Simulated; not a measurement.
Level: PBE, no spin polarisation; 420 eV; 6×6×6 Γ-centred mesh; fermi-dirac occupations (width 0.1 eV); the program, fixed geometry.

Computed maps in the lattice plane spanned by a (left to right, 5.12 Å, 16 points from zero) and b (bottom to top, 5.12 Å, 16 points from zero), 90° apart, at height 0.236 along c. The fields are smooth PAW ones with compensation charges, not the true ones near nuclei.

Valence density. Digits on a logarithmic scale: 0 up to 0.03 e/Å³, each further digit a factor of 1.6, 9 from 1.3 e/Å³ up:
```
7887654334433345
5555544456665444
3333334678887543
1111135799998642
0000125798499742
0000024798699641
0000014689998631
0000002468876420
0010001245554200
2333210122321001
5665431000000013
7888642000000035
8999863100000146
9809974200000257
9979974210001357
8999864221112346
```

ELF. Ten even steps from '0' (0.00) to '9' (0.91):
```
8999862124432127
6777521477876313
1332113799999721
0000016998789851
0000027995279961
0000027996479861
0000015899999840
0000003799999720
0010000478987200
3666300025541000
8999740000000005
9999973000000048
9989985100000168
9637986100000279
9637996100000279
9889984100100158
```

The cell is BeCl$_{2}$. Which atoms lie within 0.2 Å of this plane, and where (fractions of a and b)?

Cl at (0.12, 0.10), Cl at (0.62, 0.66). The whole cell:
```
CELL_PARAMETERS angstrom
0.00000 0.00000 5.12477
5.11628 0.00000 0.00000
2.55814 4.80463 -2.56239
ATOMIC_POSITIONS crystal
Cl 0.11811 0.10320 0.23622
Cl 0.88189 0.89680 0.76378
Cl 0.38189 0.33942 0.76378
Cl 0.61811 0.66058 0.23622
Be 0.25000 0.00000 0.00000
Be 0.75000 0.00000 0.00000
```

Origin: a known structure type with other elements, at an estimated volume, so it need not be a known compound.

Run time: the run behind this (6 atoms in its input) needed 59 s of wall time on one thread (processor not recorded). The program was a development build.
